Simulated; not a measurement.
AlB₃P₄ (P-4m2) at 3 levels of theory

One geometry, relaxed with PBE; plane waves with PAW potentials, scalar-relativistic. No spin polarisation. Gaps are the least over mesh and band path; pressure is positive in compression, and isn't given for hybrids.

```cif
data_structure
_symmetry_space_group_name_H-M 'P-4m2'
_symmetry_Int_Tables_number 115
_cell_length_a 3.3451
_cell_length_b 3.3451
_cell_length_c 9.8371
_cell_angle_alpha 90.000
_cell_angle_beta 90.000
_cell_angle_gamma 90.000
_cell_volume 110.08
loop_
_atom_site_label
_atom_site_type_symbol
_atom_site_symmetry_multiplicity
_atom_site_Wyckoff_symbol
_atom_site_fract_x
_atom_site_fract_y
_atom_site_fract_z
_atom_site_occupancy
Al1 Al 1 a 0.00000 0.00000 0.00000 1
B1 B 2 f 0.50000 0.50000 0.72736 1
B2 B 1 d 0.00000 0.00000 0.50000 1
P1 P 2 g 0.00000 0.50000 0.61364 1
P2 P 2 g 0.00000 0.50000 0.16079 1
```

| level | cutoff (eV) | k mesh | gap (eV) | pressure (GPa) |
| --- | --- | --- | --- | --- |
| PBE | 420 | 10×10×4 | 0.49 | 0.0 |
| r2SCAN | 500 | 10×10×4 | 0.70 | -1.2 |
| HSE06 | 420 | 6×6×2 | 1.24 | - |

It was reached by relaxing an invented guess, and it needn't be the stable form of this composition.

Wall time of the runs with 8 atoms in the input, where recorded: PBE cell relaxation (2 runs), 13 to 69 s each; PBE single point, 2.8 min; r2SCAN single point, 4.4 min; HSE06 single point, 13 min. They ran on one thread of Arm Neoverse V2. This isn't a like-for-like benchmark. The hosts were shared with other jobs. The program was a development build.
